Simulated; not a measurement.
Structures of Ga2C: which is lowest?

Plane-wave DFT with scalar-relativistic PAW potentials, cutoff 420 eV, Γ-centred meshes chosen by cell and gap, Gaussian smearing with energies taken to zero width. Every cell was relaxed (cell and atoms) in a run of its own, within the symmetry of its start. Functional: PBE.

Relaxed structures (starts from databases or built by putting these elements on another compound's sites):
A. P-3m1, 3 atoms in the computed cell, a = 3.233 Å, c = 4.411 Å; sites (symmetry × multiplicity) Ga 3m. × 2, C -3m. × 1; start: built
B. P4_2/mnm, 6 atoms in the computed cell, a = 5.176 Å, c = 3.282 Å; sites (symmetry × multiplicity) Ga m.2m × 4, C m.mm × 2; start: built
C. R-3m, 3 atoms in the computed cell, a = 3.252 Å, c = 13.782 Å; sites (symmetry × multiplicity) Ga 3m × 6, C -3m × 3; start: built

Problem. Rank them by energy. Could pressure change the order?

Solution.
| structure | group | E − E(lowest) (meV/atom) | V (Å³/atom) | gap on mesh (eV) |
| --- | --- | --- | --- | --- |
| A | P-3m1 | 0.0 | 13.30 | 0.00 |
| C | R-3m | 127 | 14.03 | 0.00 |
| B | P4_2/mnm | 311 | 14.65 | 0.00 |

A is lowest, 127 meV/atom under C. The lowest is also the densest of these, so pressure wouldn't bring one of the others in at first order. Other structures may lie lower than all of these, and vibrations aren't counted.

Run times: 3 timed runs behind this (PBE cell relaxation; inputs of 3 to 6 atoms) took 89 s to 3.1 min of wall time each, on one thread of Arm Neoverse V1. Launch command: `dft run input.yaml --threads 1 --pin off --max-ram 2560MiB --backend cpu --events-out ev --progress --plain --runs-dir out`. The hosts were shared, so the times are rough. The program was a development build.
